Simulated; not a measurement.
# MnN: the cost of one run

Program: an electronic-structure code. Level of theory: DFT LDA+U (U = 6 eV, J = 0.7 eV on Mn d), plane waves, PAW. These are calculated values, not measurements.

## Step 1: The structure to begin with

Symmetry: F-43m, No. 216, cubic system. The conventional cell has a = 4.818 Å, b = 4.818 Å, c = 4.818 Å, α = 90.00°, β = 90.00°, γ = 90.00°. Mn (site symmetry -43m) is surrounded by 4 N at 2.09 Å. N (site symmetry -43m) is surrounded by 4 Mn at 2.09 Å.

Coordinates:

```xyz
2
Lattice="0.0000 2.4092 2.4092 2.4092 0.0000 2.4092 2.4092 2.4092 0.0000" Properties=species:S:1:pos:R:3 pbc="T T T"
Mn    0.0000    0.0000    0.0000
N     1.2046    1.2046    1.2046
```

An earlier series on this cell reached its lowest free state from «ferromagnetic start, free, symmetry kept, no search», perhaps among other starts.

## Step 2: Spin-orbit coupling, direction held

input.yaml

```yaml
crystal:
  lattice:
    - [0.0, 2.40919825, 2.40919825]
    - [2.40919825, 0.0, 2.40919825]
    - [2.40919825, 2.40919825, 0.0]
  atoms:
    - { symbol: Mn, position: [0.0, 0.0, 0.0], spin: 4.0, spin_axis: [0.0, 0.0, 1.0] }
    - { symbol: "N", position: [0.25, 0.25, 0.25] }
basis:
  ecutwfc: 420
  ecutrho_ratio: 4
kpoints:
  mp_grid: { grid: [7, 7, 7] }
hamiltonian:
  xc: lda
  hubbard:
    sites:
      - { site: 0, l: d, u: 6.0, j: 0.7, starting_ns: [{ occupation_matrix: s0 }] }
    occupation_matrices:
      s0:
        spinor_matrix:
          - [[0.97, 0.0], [0.0, 0.0], [0.0, 0.0], [0.0, 0.0], [0.0, 0.0], [0.0, 0.0], [0.0, 0.0], [0.0, 0.0], [0.0, 0.0], [0.0, 0.0]]
          - [[0.0, 0.0], [0.02, 0.0], [0.0, 0.0], [0.0, 0.0], [0.0, 0.0], [0.0, 0.0], [0.0, 0.0], [0.0, 0.0], [0.0, 0.0], [0.0, 0.0]]
          - [[0.0, 0.0], [0.0, 0.0], [0.97, 0.0], [0.0, 0.0], [0.0, 0.0], [0.0, 0.0], [0.0, 0.0], [0.0, 0.0], [0.0, 0.0], [0.0, 0.0]]
          - [[0.0, 0.0], [0.0, 0.0], [0.0, 0.0], [0.97, 0.0], [0.0, 0.0], [0.0, 0.0], [0.0, 0.0], [0.0, 0.0], [0.0, 0.0], [0.0, 0.0]]
          - [[0.0, 0.0], [0.0, 0.0], [0.0, 0.0], [0.0, 0.0], [0.97, 0.0], [0.0, 0.0], [0.0, 0.0], [0.0, 0.0], [0.0, 0.0], [0.0, 0.0]]
          - [[0.0, 0.0], [0.0, 0.0], [0.0, 0.0], [0.0, 0.0], [0.0, 0.0], [0.02, 0.0], [0.0, 0.0], [0.0, 0.0], [0.0, 0.0], [0.0, 0.0]]
          - [[0.0, 0.0], [0.0, 0.0], [0.0, 0.0], [0.0, 0.0], [0.0, 0.0], [0.0, 0.0], [0.02, 0.0], [0.0, 0.0], [0.0, 0.0], [0.0, 0.0]]
          - [[0.0, 0.0], [0.0, 0.0], [0.0, 0.0], [0.0, 0.0], [0.0, 0.0], [0.0, 0.0], [0.0, 0.0], [0.02, 0.0], [0.0, 0.0], [0.0, 0.0]]
          - [[0.0, 0.0], [0.0, 0.0], [0.0, 0.0], [0.0, 0.0], [0.0, 0.0], [0.0, 0.0], [0.0, 0.0], [0.0, 0.0], [0.02, 0.0], [0.0, 0.0]]
          - [[0.0, 0.0], [0.0, 0.0], [0.0, 0.0], [0.0, 0.0], [0.0, 0.0], [0.0, 0.0], [0.0, 0.0], [0.0, 0.0], [0.0, 0.0], [0.02, 0.0]]
    ns_hold: { iters: 8 }
scf:
  occupations: { method: gaussian, width: 0.05 }
  lower_state_search: "off"
  max_iter: 150
output:
  forces: true
  stress: true
  eigenvalues: true
  populations: true
  hubbard: { sites: [{ site: 0, l: d }] }
magnetization:
  noncollinear: true
  spin_orbit: true
  spin_locking: { lock_directions: true }
```

The typed matrices put 0.97 on the chosen orbitals and 0.02 on the others, and are held for 8 cycles. The lock stays on to the end, so the result is a constrained state unless its moments die out. This run includes spin–orbit coupling.

The run is started by

```bash
$ dft run input.yaml --threads 2 --pin off --max-ram 3072MiB --backend cpu --events-out ev --progress --plain --runs-dir out
```

What time and memory should one allow on 2 threads of Arm Neoverse N1, shared host?

About 73 s, with a peak of 0.58 GiB.
